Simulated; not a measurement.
# LaPb3 (AuCu3 type): response to moved atoms and strain

Aim: move atoms of LaPb3 (AuCu3 type) or strain its cell, and read the forces, the stress and the rise in energy.

Method: DFT PBE, scalar-relativistic, plane waves, PAW.

1 further run of the same task is left out (it didn't finish).

## (1) The starting structure

It takes space group Pm-3m (No. 221, cubic). Conventional cell: a = 4.978 Å, b = 4.978 Å, c = 4.978 Å, α = 90.00°, β = 90.00°, γ = 90.00°. Around La (site symmetry m-3m) lie 12 Pb at 3.52 Å. Pb (site symmetry 4/mmm) has 4 La at 3.52 Å and 8 Pb at 3.52 Å as nearest neighbours.

Coordinates:

```cif
data_structure
_symmetry_space_group_name_H-M 'P 1'
_symmetry_Int_Tables_number 1
_cell_length_a 4.9785
_cell_length_b 4.9785
_cell_length_c 4.9785
_cell_angle_alpha 90.000
_cell_angle_beta 90.000
_cell_angle_gamma 90.000
_cell_volume 123.39
loop_
_atom_site_label
_atom_site_type_symbol
_atom_site_fract_x
_atom_site_fract_y
_atom_site_fract_z
_atom_site_occupancy
La1 La 0.00000 0.00000 0.00000 1
Pb1 Pb 0.00000 0.50000 0.50000 1
Pb2 Pb 0.50000 0.50000 0.00000 1
Pb3 Pb 0.50000 0.00000 0.50000 1
```

An earlier run at PBE left this cell at 30.848 Å³/atom and 0.00 GPa (8×8×8 mesh).

The changes: atom 3 (Pb) moved 0.08 Å along z; atom 2 (Pb) moved 0.12 Å along z; strain e2 = +0.01, atoms carried along; strain e1 = +0.02, atoms carried along; all atoms moved at random (σ = 0.15 Å), cell strained at random (1 %); all atoms moved at random (σ = 0.15 Å), cell strained at random (1 %).

## (2) Atom 3 (Pb) moved 0.08 Å along z

Input file input.yaml:

```yaml
crystal:
  lattice:
    - [4.9784636327, 0.0, 0.0]
    - [0.0, 4.9784636327, 0.0]
    - [0.0, 0.0, 4.9784636327]
  atoms:
    - { symbol: La, position: [0.0, 0.0, 0.0] }
    - { symbol: Pb, position: [0.0, 0.5, 0.5] }
    - { symbol: Pb, position: [0.5, 0.5, 0.0160692145] }
    - { symbol: Pb, position: [0.5, 0.0, 0.5] }
basis:
  ecutwfc: 420
  ecutrho_ratio: 4
kpoints:
  mp_grid: { grid: [8, 8, 8] }
hamiltonian:
  xc: pbe
scf:
  occupations: { method: gaussian, width: 0.05 }
output:
  forces: true
  stress: true
  eigenvalues: true
  write_density: true
  write_potential: true
  elf: true
  volumetric_format: npy
```

Command:

```sh
$ dft run input.yaml --threads 4 --pin off --max-ram 7168MiB --backend cpu --events-out ev --progress --plain --runs-dir out
```

Log, cut to the lines that bear on the results:

```text
Warning: RAYON_NUM_THREADS=4 ignored (pool sized by the plan → 4); use --threads N
[...]
Pseudopotentials: kind: paw
Pseudopotential: La, paw, valence charge 11, recommended cutoff 420 eV (normal), La.paw
Pseudopotential: Pb, paw, valence charge 14, recommended cutoff 420 eV (normal), Pb.paw
Functional definition: PBE
[...]
Crystal: 4 atoms, lattice volume = 123.392 Å³
Basis set: ecut = 420 eV, 2469 PW (Γ), exchange–correlation on 72×72×72 points (8 copies of the dense FFT grid, shifted against one another)
Bands: 32, of which v1, the nominal top of the filled ones, is band 27 counted from 1 (26 counted from 0)
Symmetry: 8 space group operations
Space group: P4mm (ITA 99), of the structure as read, at distance tolerance 5.0e-5 Å
k-points: 75 of 512 (time reversal used)
[...]
SCF iter   1: F=—  HF=-41971.110875 eV  |F-HF|=—  |Δ(HF+E_count)|=         —  Δρ=2.84e-3  dr2=4.13e-2  ethr=1.77e-3  ⟨swp⟩=6.0  Hψ=9999  notcnv=0
[...]
SCF iter   6: F=-41971.104964 eV  HF=-41971.104964 eV  |F-HF|=5.38e-10  |Δ(HF+E_count)|=   8.08e-8  Δρ=3.93e-6  dr2=2.14e-8  ethr=1.89e-10  ⟨swp⟩=15.6  Hψ=19269  notcnv=0
[...]
SCF converged after 6 iterations
Free energy (F): -41971.104964 eV
[...]
E sigma→0 (E₀):  -41971.103705 eV
Entropy (-TS):   -0.002517 eV (-0.629 meV/atom)
Fermi energy:    11.513402 eV
[...]
--- Forces (eV/Å), atoms counted from 1 ---
  atom   1  La    -0.00000000     0.00000000    -0.02103917
  atom   2  Pb     0.00000000     0.00000000     0.08388202
  atom   3  Pb     0.00000000     0.00000000    -0.14679100
  atom   4  Pb    -0.00000000     0.00000000     0.08388202
[...]
--- Stress (GPa, compression-positive) ---
        0.027254       0.000000       0.000000
        0.000000       0.027254       0.000000
        0.000000       0.000000       0.046993
  P = ⅓ Tr σ = 0.0338 GPa (0.338 kbar)
--- Band table (eV; the first three rows and the last of 75) ---
[...]
```

It took 7.2 s on 4 threads of Intel Xeon Platinum 8488C (Sapphire Rapids), shared host; peak memory 0.62 GiB.

In short: volume 30.848 Å³/atom, pressure 0.03 GPa, a metal on this mesh.

Forces on the atoms, as numbers:

```csv
atom,x (eV/Å),y (eV/Å),z (eV/Å)
La1,0.000,0.000,-0.021
Pb2,0.000,0.000,0.084
Pb3,0.000,0.000,-0.147
Pb4,0.000,0.000,0.084
```

Density in a lattice plane of the grid's cell (edges 4.98 and 4.98 Å, at 0.000 of the third edge), which holds La and Pb.

Values in e/Å³, 12 rows by 12 columns:
```
1.58 1.66 0.99 0.24 0.08 0.07 0.07 0.07 0.08 0.24 0.99 1.66
1.26 0.99 0.43 0.15 0.10 0.10 0.11 0.10 0.10 0.15 0.43 0.99
0.31 0.24 0.15 0.12 0.17 0.25 0.31 0.25 0.17 0.12 0.15 0.24
0.08 0.08 0.10 0.17 0.40 0.96 1.41 0.96 0.40 0.17 0.10 0.08
0.06 0.07 0.11 0.25 0.95 3.44 5.61 3.44 0.95 0.25 0.11 0.07
0.06 0.07 0.11 0.30 1.40 5.61 9.64 5.61 1.40 0.30 0.11 0.07
0.06 0.07 0.11 0.25 0.95 3.44 5.61 3.44 0.95 0.25 0.11 0.07
0.08 0.08 0.10 0.17 0.39 0.95 1.40 0.95 0.39 0.17 0.10 0.08
0.31 0.24 0.15 0.12 0.17 0.25 0.30 0.25 0.17 0.12 0.15 0.24
1.26 0.99 0.43 0.15 0.10 0.11 0.11 0.11 0.10 0.15 0.43 0.99
1.58 1.66 0.99 0.24 0.08 0.07 0.07 0.07 0.08 0.24 0.99 1.66
1.38 1.58 1.26 0.31 0.08 0.06 0.06 0.06 0.08 0.31 1.26 1.58
```
Columns run along the first of these edges and rows up along the second, over one cell in 12 and 12 even steps from the bottom left corner. Atoms in the plane (fractional): La at (0.00, 0.00), Pb at (0.50, 0.50).

ELF in the same plane.

Values, 12 rows by 12 columns:
```
0.36 0.72 0.81 0.31 0.09 0.17 0.22 0.17 0.09 0.31 0.81 0.72
0.82 0.81 0.56 0.15 0.19 0.32 0.35 0.32 0.19 0.15 0.56 0.81
0.41 0.31 0.15 0.20 0.38 0.40 0.39 0.40 0.38 0.20 0.15 0.31
0.07 0.09 0.19 0.37 0.40 0.39 0.37 0.39 0.40 0.37 0.19 0.09
0.12 0.17 0.32 0.40 0.39 0.20 0.07 0.20 0.39 0.40 0.32 0.17
0.17 0.22 0.35 0.38 0.37 0.07 0.00 0.07 0.37 0.38 0.35 0.22
0.12 0.17 0.31 0.39 0.39 0.20 0.07 0.20 0.39 0.39 0.31 0.17
0.07 0.09 0.18 0.37 0.39 0.39 0.37 0.39 0.39 0.37 0.18 0.09
0.41 0.31 0.15 0.20 0.37 0.39 0.38 0.39 0.37 0.20 0.15 0.31
0.82 0.81 0.55 0.15 0.18 0.31 0.34 0.31 0.18 0.15 0.55 0.81
0.37 0.72 0.81 0.31 0.09 0.17 0.22 0.17 0.09 0.31 0.81 0.72
0.03 0.37 0.82 0.41 0.07 0.12 0.17 0.12 0.07 0.41 0.82 0.37
```
Columns run along the first of these edges and rows up along the second, over one cell in 12 and 12 even steps from the bottom left corner. Atoms in the plane (fractional): La at (0.00, 0.00), Pb at (0.50, 0.50).

Both are smooth fields of the valence electrons: close to the nuclei they are not physical.

## (3) Atom 2 (Pb) moved 0.12 Å along z

Input file input.yaml:

```yaml
crystal:
  lattice:
    - [4.9784636327, 0.0, 0.0]
    - [0.0, 4.9784636327, 0.0]
    - [0.0, 0.0, 4.9784636327]
  atoms:
    - { symbol: La, position: [0.0, 0.0, 0.0] }
    - { symbol: Pb, position: [0.0, 0.5, 0.5241038218] }
    - { symbol: Pb, position: [0.5, 0.5, 0.0] }
    - { symbol: Pb, position: [0.5, 0.0, 0.5] }
basis:
  ecutwfc: 420
  ecutrho_ratio: 4
kpoints:
  mp_grid: { grid: [8, 8, 8] }
hamiltonian:
  xc: pbe
scf:
  occupations: { method: gaussian, width: 0.05 }
output:
  forces: true
  stress: true
  eigenvalues: true
```

Command:

```sh
$ dft run input.yaml --threads 4 --pin off --max-ram 7168MiB --backend cpu --events-out ev --progress --plain --runs-dir out
```

Log, cut to the lines that bear on the results:

```text
Warning: RAYON_NUM_THREADS=4 ignored (pool sized by the plan → 4); use --threads N
[...]
Pseudopotentials: kind: paw
Pseudopotential: La, paw, valence charge 11, recommended cutoff 420 eV (normal), La.paw
Pseudopotential: Pb, paw, valence charge 14, recommended cutoff 420 eV (normal), Pb.paw
Functional definition: PBE
[...]
Crystal: 4 atoms, lattice volume = 123.392 Å³
Basis set: ecut = 420 eV, 2469 PW (Γ), exchange–correlation on 72×72×72 points (8 copies of the dense FFT grid, shifted against one another)
Bands: 32, of which v1, the nominal top of the filled ones, is band 27 counted from 1 (26 counted from 0)
Symmetry: 4 space group operations
Space group: Pmm2 (ITA 25), of the structure as read, at distance tolerance 5.0e-5 Å
k-points: 125 of 512 (time reversal used)
[...]
SCF iter   1: F=—  HF=-41971.092525 eV  |F-HF|=—  |Δ(HF+E_count)|=         —  Δρ=2.82e-3  dr2=4.05e-2  ethr=1.77e-3  ⟨swp⟩=6.0  Hψ=16767  notcnv=0
[...]
SCF iter   6: F=-41971.086563 eV  HF=-41971.086563 eV  |F-HF|=1.34e-9  |Δ(HF+E_count)|=   7.54e-8  Δρ=3.86e-6  dr2=1.93e-8  ethr=1.89e-10  ⟨swp⟩=11.1  Hψ=20329  notcnv=0
[...]
SCF converged after 6 iterations
Free energy (F): -41971.086563 eV
[...]
E sigma→0 (E₀):  -41971.084921 eV
Entropy (-TS):   -0.003283 eV (-0.821 meV/atom)
Fermi energy:    11.511581 eV
[...]
--- Forces (eV/Å), atoms counted from 1 ---
  atom   1  La     0.00000000     0.00000000     0.27454263
  atom   2  Pb     0.00000000     0.00000000    -0.40390320
  atom   3  Pb     0.00000000     0.00000000     0.12707914
  atom   4  Pb     0.00000000     0.00000000     0.00233580
[...]
--- Stress (GPa, compression-positive) ---
        0.082867       0.000000       0.000000
        0.000000       0.148702       0.000000
        0.000000       0.000000       0.098626
  P = ⅓ Tr σ = 0.1101 GPa (1.101 kbar)
--- Band table (eV; the first three rows and the last of 125) ---
[...]
```

Run time: 9.6 s. Hardware: 4 threads of Intel Xeon Platinum 8488C (Sapphire Rapids), shared host; peak memory 0.72 GiB.

Result: volume 30.848 Å³/atom, pressure 0.11 GPa, no gap.

Forces on the atoms, as numbers:

```csv
atom,x (eV/Å),y (eV/Å),z (eV/Å)
La1,0.000,0.000,0.275
Pb2,0.000,0.000,-0.404
Pb3,0.000,0.000,0.127
```

## (4) Strain e2 = +0.01, atoms carried along

Changes to input.yaml since step 3:

```diff
@@ -3,3 +3,3 @@
     - [4.9784636327, 0.0, 0.0]
-    - [0.0, 4.9784636327, 0.0]
+    - [0.0, 5.028248269, 0.0]
     - [0.0, 0.0, 4.9784636327]
@@ -7,3 +7,3 @@
     - { symbol: La, position: [0.0, 0.0, 0.0] }
-    - { symbol: Pb, position: [0.0, 0.5, 0.5241038218] }
+    - { symbol: Pb, position: [0.0, 0.5, 0.5] }
     - { symbol: Pb, position: [0.5, 0.5, 0.0] }
```

Command:

```sh
$ dft run input.yaml --threads 4 --pin off --max-ram 7168MiB --backend cpu --events-out ev --progress --plain --runs-dir out
```

Log, cut to the lines that bear on the results:

```text
Warning: RAYON_NUM_THREADS=4 ignored (pool sized by the plan → 4); use --threads N
[...]
Pseudopotentials: kind: paw
Pseudopotential: La, paw, valence charge 11, recommended cutoff 420 eV (normal), La.paw
Pseudopotential: Pb, paw, valence charge 14, recommended cutoff 420 eV (normal), Pb.paw
Functional definition: PBE
[...]
Crystal: 4 atoms, lattice volume = 124.626 Å³
Basis set: ecut = 420 eV, 2469 PW (Γ), exchange–correlation on 72×72×72 points (8 copies of the dense FFT grid, shifted against one another)
Bands: 32, of which v1, the nominal top of the filled ones, is band 27 counted from 1 (26 counted from 0)
Symmetry: 16 space group operations
Space group: P4/mmm (ITA 123), of the structure as read, at distance tolerance 5.0e-5 Å
k-points: 75 of 512
[...]
SCF iter   1: F=—  HF=-41971.113998 eV  |F-HF|=—  |Δ(HF+E_count)|=         —  Δρ=2.78e-3  dr2=4.05e-2  ethr=1.77e-3  ⟨swp⟩=6.1  Hψ=9874  notcnv=0
[...]
SCF iter   7: F=-41971.108499 eV  HF=-41971.108499 eV  |F-HF|=2.13e-9  |Δ(HF+E_count)|=   1.34e-8  Δρ=3.75e-6  dr2=2.78e-8  ethr=1.89e-10  ⟨swp⟩=10.8  Hψ=11887  notcnv=0
[...]
SCF converged after 7 iterations
Free energy (F): -41971.108499 eV
[...]
E sigma→0 (E₀):  -41971.107160 eV
Entropy (-TS):   -0.002678 eV (-0.670 meV/atom)
Fermi energy:    11.369038 eV
[...]
--- Forces (eV/Å), atoms counted from 1 ---
  atom   1  La    -0.00000000     0.00000000     0.00000000
  atom   2  Pb     0.00000000     0.00000000     0.00000000
  atom   3  Pb    -0.00000000     0.00000000     0.00000000
  atom   4  Pb     0.00000000     0.00000000     0.00000000
[...]
--- Stress (GPa, compression-positive) ---
       -0.396540       0.000000       0.000000
        0.000000      -0.582191       0.000000
        0.000000       0.000000      -0.396540
  P = ⅓ Tr σ = -0.4584 GPa (-4.584 kbar)
--- Band table (eV; the first three rows and the last of 75) ---
[...]
```

Wall time 4.2 s (4 threads of Intel Xeon Platinum 8488C (Sapphire Rapids), shared host); peak memory 0.62 GiB.

Read off: volume 31.156 Å³/atom, pressure -0.46 GPa, a metal on this mesh.

## (5) Strain e1 = +0.02, atoms carried along

Changes to input.yaml since step 4:

```diff
@@ -2,4 +2,4 @@
   lattice:
-    - [4.9784636327, 0.0, 0.0]
-    - [0.0, 5.028248269, 0.0]
+    - [5.0780329054, 0.0, 0.0]
+    - [0.0, 4.9784636327, 0.0]
     - [0.0, 0.0, 4.9784636327]
```

Command:

```sh
$ dft run input.yaml --threads 4 --pin off --max-ram 7168MiB --backend cpu --events-out ev --progress --plain --runs-dir out
```

Log, cut to the lines that bear on the results:

```text
Warning: RAYON_NUM_THREADS=4 ignored (pool sized by the plan → 4); use --threads N
[...]
Pseudopotentials: kind: paw
Pseudopotential: La, paw, valence charge 11, recommended cutoff 420 eV (normal), La.paw
Pseudopotential: Pb, paw, valence charge 14, recommended cutoff 420 eV (normal), Pb.paw
Functional definition: PBE
[...]
Crystal: 4 atoms, lattice volume = 125.860 Å³
Basis set: ecut = 420 eV, 2501 PW (Γ), exchange–correlation on 72×72×72 points (8 copies of the dense FFT grid, shifted against one another)
Bands: 32, of which v1, the nominal top of the filled ones, is band 27 counted from 1 (26 counted from 0)
Symmetry: 16 space group operations
Space group: P4/mmm (ITA 123), of the structure as read, at distance tolerance 5.0e-5 Å
k-points: 75 of 512
[...]
SCF iter   1: F=—  HF=-41971.107173 eV  |F-HF|=—  |Δ(HF+E_count)|=         —  Δρ=2.70e-3  dr2=3.87e-2  ethr=1.77e-3  ⟨swp⟩=6.1  Hψ=9874  notcnv=0
[...]
SCF iter   7: F=-41971.102098 eV  HF=-41971.102098 eV  |F-HF|=1.27e-9  |Δ(HF+E_count)|=   1.77e-8  Δρ=3.65e-6  dr2=2.58e-8  ethr=1.89e-10  ⟨swp⟩=10.6  Hψ=11708  notcnv=0
[...]
SCF converged after 7 iterations
Free energy (F): -41971.102098 eV
[...]
E sigma→0 (E₀):  -41971.100800 eV
Entropy (-TS):   -0.002596 eV (-0.649 meV/atom)
Fermi energy:    11.231150 eV
[...]
--- Forces (eV/Å), atoms counted from 1 ---
  atom   1  La    -0.00000000     0.00000000     0.00000000
  atom   2  Pb    -0.00000000    -0.00000000     0.00000000
  atom   3  Pb    -0.00000000    -0.00000000     0.00000000
  atom   4  Pb    -0.00000000     0.00000000     0.00000000
[...]
--- Stress (GPa, compression-positive) ---
       -1.079470      -0.000000       0.000000
       -0.000000      -0.791823       0.000000
        0.000000       0.000000      -0.791823
  P = ⅓ Tr σ = -0.8877 GPa (-8.877 kbar)
--- Band table (eV; the first three rows and the last of 75) ---
[...]
```

It took 4.1 s on 4 threads of Intel Xeon Platinum 8488C (Sapphire Rapids), shared host; peak memory 0.65 GiB.

Result: volume 31.465 Å³/atom, pressure -0.89 GPa, a metal on this mesh.

## (6) All atoms moved at random (σ = 0.15 Å), cell strained at random (1 %)

Input file input.yaml:

```yaml
crystal:
  lattice:
    - [4.9469648879, 0.0320410088, -0.0288761186]
    - [0.0320410088, 5.0037613097, 0.0496880549]
    - [-0.0288761186, 0.0496880549, 5.0100147916]
  atoms:
    - { symbol: La, position: [0.0006078866, 0.0222912661, 0.0153337415] }
    - { symbol: Pb, position: [0.078383607, 0.5083353524, 0.5217889182] }
    - { symbol: Pb, position: [0.4408391374, 0.5085851981, -0.0039231055] }
    - { symbol: Pb, position: [0.4801693689, -0.0392118166, 0.4668004457] }
basis:
  ecutwfc: 420
  ecutrho_ratio: 4
kpoints:
  mp_grid: { grid: [8, 8, 8] }
hamiltonian:
  xc: pbe
scf:
  occupations: { method: gaussian, width: 0.05 }
output:
  forces: true
  stress: true
  eigenvalues: true
```

Command:

```sh
$ dft run input.yaml --threads 4 --pin off --max-ram 7168MiB --backend cpu --events-out ev --progress --plain --runs-dir out
```

Log, cut to the lines that bear on the results:

```text
Warning: RAYON_NUM_THREADS=4 ignored (pool sized by the plan → 4); use --threads N
[...]
Pseudopotentials: kind: paw
Pseudopotential: La, paw, valence charge 11, recommended cutoff 420 eV (normal), La.paw
Pseudopotential: Pb, paw, valence charge 14, recommended cutoff 420 eV (normal), Pb.paw
Functional definition: PBE
[...]
Crystal: 4 atoms, lattice volume = 123.993 Å³
Basis set: ecut = 420 eV, 2441 PW (Γ), exchange–correlation on 72×72×72 points (8 copies of the dense FFT grid, shifted against one another)
Bands: 32, of which v1, the nominal top of the filled ones, is band 27 counted from 1 (26 counted from 0)
Symmetry: 1 space group operations
Space group: P1 (ITA 1), of the structure as read, at distance tolerance 5.0e-5 Å
k-points: 260 of 512 (time reversal used)
[...]
SCF iter   1: F=—  HF=-41970.428119 eV  |F-HF|=—  |Δ(HF+E_count)|=         —  Δρ=2.25e-3  dr2=1.94e-2  ethr=1.77e-3  ⟨swp⟩=6.0  Hψ=35563  notcnv=0
[...]
SCF iter   7: F=-41970.427644 eV  HF=-41970.427644 eV  |F-HF|=2.02e-9  |Δ(HF+E_count)|=   3.02e-8  Δρ=3.41e-6  dr2=2.20e-8  ethr=1.89e-10  ⟨swp⟩=11.1  Hψ=42793  notcnv=0
[...]
SCF converged after 7 iterations
Free energy (F): -41970.427644 eV
[...]
E sigma→0 (E₀):  -41970.425869 eV
Entropy (-TS):   -0.003548 eV (-0.887 meV/atom)
Fermi energy:    11.493826 eV
[...]
--- Forces (eV/Å), atoms counted from 1 ---
  atom   1  La    -1.05432464    -0.14533294    -0.43329400
  atom   2  Pb    -1.55813915    -0.34792469    -0.56481587
  atom   3  Pb     1.63380974    -0.09078588     0.35145588
  atom   4  Pb     0.97866133     0.58404713     0.64663859
[...]
--- Stress (GPa, compression-positive) ---
        3.232069       0.865024       1.573016
        0.865024       2.526393      -0.325807
        1.573016      -0.325807       3.761429
  P = ⅓ Tr σ = 3.1733 GPa (31.733 kbar)
--- Band table (eV; the first three rows and the last of 260) ---
[...]
```

It took 20 s on 4 threads of Intel Xeon Platinum 8488C (Sapphire Rapids), shared host; peak memory 1 GiB.

Result: volume 30.998 Å³/atom, pressure 3.17 GPa, a metal on this mesh.

Forces on the atoms, as numbers:

```csv
atom,x (eV/Å),y (eV/Å),z (eV/Å)
La1,-1.054,-0.145,-0.433
Pb2,-1.558,-0.348,-0.565
Pb3,1.634,-0.091,0.351
Pb4,0.979,0.584,0.647
```

## (7) All atoms moved at random (σ = 0.15 Å), cell strained at random (1 %)

Input file input.yaml:

```yaml
crystal:
  lattice:
    - [4.9710716422, 0.0299547221, 0.0041838502]
    - [0.0299547221, 4.9792783461, -0.0491750803]
    - [0.0041838502, -0.0491750803, 4.9808536955]
  atoms:
    - { symbol: La, position: [0.0527200511, 0.0112296215, -0.0050158901] }
    - { symbol: Pb, position: [0.0198212463, 0.4744720081, 0.4966498484] }
    - { symbol: Pb, position: [0.4463837873, 0.5149314631, 0.0162815895] }
    - { symbol: Pb, position: [0.4810749153, -0.0006330927, 0.4920844521] }
basis:
  ecutwfc: 420
  ecutrho_ratio: 4
kpoints:
  mp_grid: { grid: [8, 8, 8] }
hamiltonian:
  xc: pbe
scf:
  occupations: { method: gaussian, width: 0.05 }
output:
  forces: true
  stress: true
  eigenvalues: true
```

Command:

```sh
$ dft run input.yaml --threads 4 --pin off --max-ram 7168MiB --backend cpu --events-out ev --progress --plain --runs-dir out
```

Log, cut to the lines that bear on the results:

```text
Warning: RAYON_NUM_THREADS=4 ignored (pool sized by the plan → 4); use --threads N
[...]
Pseudopotentials: kind: paw
Pseudopotential: La, paw, valence charge 11, recommended cutoff 420 eV (normal), La.paw
Pseudopotential: Pb, paw, valence charge 14, recommended cutoff 420 eV (normal), Pb.paw
Functional definition: PBE
[...]
Crystal: 4 atoms, lattice volume = 123.271 Å³
Basis set: ecut = 420 eV, 2439 PW (Γ), exchange–correlation on 72×72×72 points (8 copies of the dense FFT grid, shifted against one another)
Bands: 32, of which v1, the nominal top of the filled ones, is band 27 counted from 1 (26 counted from 0)
Symmetry: 1 space group operations
Space group: P1 (ITA 1), of the structure as read, at distance tolerance 5.0e-5 Å
k-points: 260 of 512 (time reversal used)
[...]
SCF iter   1: F=—  HF=-41970.501708 eV  |F-HF|=—  |Δ(HF+E_count)|=         —  Δρ=2.31e-3  dr2=1.92e-2  ethr=1.77e-3  ⟨swp⟩=6.0  Hψ=34751  notcnv=0
[...]
SCF iter   7: F=-41970.502056 eV  HF=-41970.502056 eV  |F-HF|=5.89e-10  |Δ(HF+E_count)|=   2.28e-8  Δρ=2.97e-6  dr2=1.73e-8  ethr=1.89e-10  ⟨swp⟩=11.2  Hψ=43508  notcnv=0
[...]
SCF converged after 7 iterations
Free energy (F): -41970.502056 eV
[...]
E sigma→0 (E₀):  -41970.499878 eV
Entropy (-TS):   -0.004356 eV (-1.089 meV/atom)
Fermi energy:    11.507007 eV
[...]
--- Forces (eV/Å), atoms counted from 1 ---
  atom   1  La    -1.90870449    -0.20129881    -0.13217055
  atom   2  Pb    -0.64783406     0.53436612     0.18549409
  atom   3  Pb     1.53509390    -0.24812466    -0.21297659
  atom   4  Pb     1.02144507    -0.08492586     0.15965601
[...]
--- Stress (GPa, compression-positive) ---
        2.310299      -0.721738      -0.068551
       -0.721738       3.410710       0.342203
       -0.068551       0.342203       2.675176
  P = ⅓ Tr σ = 2.7987 GPa (27.987 kbar)
--- Band table (eV; the first three rows and the last of 260) ---
[...]
```

It took 20 s on 4 threads of Intel Xeon Platinum 8488C (Sapphire Rapids), shared host; peak memory 1 GiB.

Result: volume 30.818 Å³/atom, pressure 2.80 GPa, no gap.

Forces on the atoms, as numbers:

```csv
atom,x (eV/Å),y (eV/Å),z (eV/Å)
La1,-1.909,-0.201,-0.132
Pb2,-0.648,0.534,0.185
Pb3,1.535,-0.248,-0.213
Pb4,1.021,-0.085,0.160
```

## (8) The distortions side by side

| change | change of free energy (meV/atom) | largest force (eV/Å) | largest change of stress (GPa) |
| --- | --- | --- | --- |
| atom 3 (Pb) moved 0.08 Å along z | 1.46 | 0.147 | 0.05 |
| atom 2 (Pb) moved 0.12 Å along z | 6.06 | 0.404 | 0.15 |
| strain e2 = +0.01, atoms carried along | 0.58 | 0.000 | 0.58 |
| strain e1 = +0.02, atoms carried along | 2.18 | 0.000 | 1.08 |
| all atoms moved at random (σ = 0.15 Å), cell strained at random (1 %) | 170.79 | 1.693 | 3.76 |
| all atoms moved at random (σ = 0.15 Å), cell strained at random (1 %) | 152.19 | 1.924 | 3.41 |

Moving atom 3 by 0.08 Å meets a restoring force of 0.147 eV/Å along the move, a force constant of about 1.8 eV/Å². Moving atom 2 by 0.12 Å meets a restoring force of 0.404 eV/Å along the move, a force constant of about 3.4 eV/Å². The strain e2 = +0.01 changes that stress component by -0.58 GPa (compression positive), a ratio of 58 GPa; that is a secant over a finite strain with the atoms carried along, not the elastic constant. The strain e1 = +0.02 changes that stress component by -1.08 GPa (compression positive), a ratio of 54 GPa; that is a secant over a finite strain with the atoms carried along, not the elastic constant. No change lowers the energy by more than 0.5 meV/atom; other distortions weren't tried. Spin–orbit coupling is left out, though the cell holds Pb; in elements this heavy it can shift levels and gaps by tenths of an eV.
